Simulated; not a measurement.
## Stability checks on a candidate for SiCl₂

The cell was found from a structure generator's guess, not taken from experiment.

These are results of DFT PBE, scalar-relativistic, plane waves, PAW, not measurements. Plane waves to 420 eV, an 8×4×4 mesh through Γ for the 6-atom cell and 0.02 eV Gaussian smearing; no spin polarisation.

```
Si Cl
1.0
     3.52239    0.00000    0.00000
     1.76001    6.92731    0.00000
     1.74378    2.02311    8.31376
Si Cl
2 4
Direct
  0.35562 0.18287 0.10658
  0.64438 0.81713 0.89342
  0.86755 0.99920 0.26866
  0.18004 0.42304 0.21913
  0.13245 0.00080 0.73134
  0.81996 0.57696 0.78087
```

Formation energies are uncorrected and refer to the elements' standard structures at the same level (Cl₂ as a molecule).

Problem. These tests were run: energy against the elements; phonons on a 2×1×1 q mesh. What do they show?

Solution.

```csv
test,result
energy against the elements,−0.630 eV/atom
phonons on a 2×1×1 q mesh,"no imaginary mode on the mesh, but the interpolation dips to 87i cm⁻¹ between its points"
```

It fails none of these tests outright. Whether a mixture of other phases lies lower isn't tested here. Undecided within the accuracy: phonons on a 2×1×1 q mesh.

No dispersion correction is applied, so the spacing and binding between layers, chains or molecules are poorly described. The run for the phonons used an 8×4×4 k mesh. Another cell of SiCl2 relaxed alike, in P-1, lies 29 meV/atom lower, so this cell isn't the stable form at this level.

Wall times, where recorded: PBE single point (6 atoms), 2.1 s; PBE cell relaxation (3 runs, 6 atoms), 13 to 73 s each; PBE phonon run, 4.1 min. They ran on one thread of AMD EPYC 9R45 (Zen 5). Launch command: `dft run input.yaml --threads 1 --pin off --max-ram 2560MiB --backend cpu --events-out ev --progress --plain --runs-dir out`. Each time covers all that its run computed. The hosts were shared with other jobs. The program was a development build.
